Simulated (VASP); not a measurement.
Set up this calculation in VASP 6.6.1, as the native input.

| Quantity | Value |
| --- | --- |
| Task | single point |
| Functional | PBE |
| Dispersion | D3(BJ) |
| Potentials or basis | VASP PAW PBE potentials, release 64 (W_sv, H) |
| Cutoff | 400 eV |
| k mesh | 5 × 6 × 1 |
| Occupations | methfessel-paxton, width 0.1 eV |
| Spin | no spin polarisation |
| Further INCAR settings | LREAL = Auto; ALGO = Fast; EDIFF = 1e-06; ISYM = 0 |

The structure of HW16 lies in POSCAR:

```
HW16
1.0
    6.3200000000      0.0000000000      0.0000000000
    3.1600000000      4.4689148571      0.0000000000
    0.0000000000      0.0000000000     23.2033722856
W H
16 1
Direct
    0.7500000000      0.5000000000      0.1077000000
    0.2500000000      0.5000000000      0.1077000000
    0.7500000000      0.0000000000      0.1077000000
    0.2500000000      0.0000000000      0.1077000000
    0.0000000000      0.0000000000      0.2040000000
    0.5000000000      0.0000000000      0.2040000000
    0.0000000000      0.5000000000      0.2040000000
    0.5000000000      0.5000000000      0.2040000000
    0.7501000000      0.4991000000      0.3005000000
    0.2496000000      0.5003000000      0.3008000000
    0.7500000000      0.0000000000      0.3008000000
    0.2497000000      0.0002000000      0.3008000000
    0.9980000000      0.0032000000      0.3947000000
    0.5006000000      0.9984000000      0.3941000000
    0.9987000000      0.4960000000      0.3954000000
    0.5046000000      0.4960000000      0.3954000000
    0.1772000000      0.6437000000      0.4407000000
```

The cell was built by a generator and needn't be a form met in nature.

These files were run (other wordings do the same):

INCAR

```
SYSTEM = HW16
PREC = Accurate
ENCUT = 400
EDIFF = 1E-6
ISMEAR = 1
SIGMA = 0.1
LREAL = Auto
LASPH = .True.
NELM = 80
ALGO = Fast
ISIF = 2
LWAVE = .False.
LCHARG = .False.
GGA = PE
IVDW = 12
ISYM = 0
```

KPOINTS

```
Automatic mesh
0
Gamma
  5 6 1
  0 0 0
```

Potentials or basis: VASP PAW PBE potentials, release 64 (W_sv, H).

Launch:

```sh
$ cat potpaw_PBE.64/W_sv/POTCAR potpaw_PBE.64/H/POTCAR > POTCAR
$ mpirun -np 4 vasp_std > vasp.out
```

It gave:

| Property | Result |
| --- | --- |
| Largest force | 0.578 eV/Å |
| Band gap on the k mesh | none (metal or under the smearing width) |
| Dispersion energy per atom | -0.476 eV |

It took 6.4 min on 4 MPI ranks on Intel(R) Xeon(R) 6975P-C (Granite Rapids) (shared host), peak memory 0.36 GiB a rank.
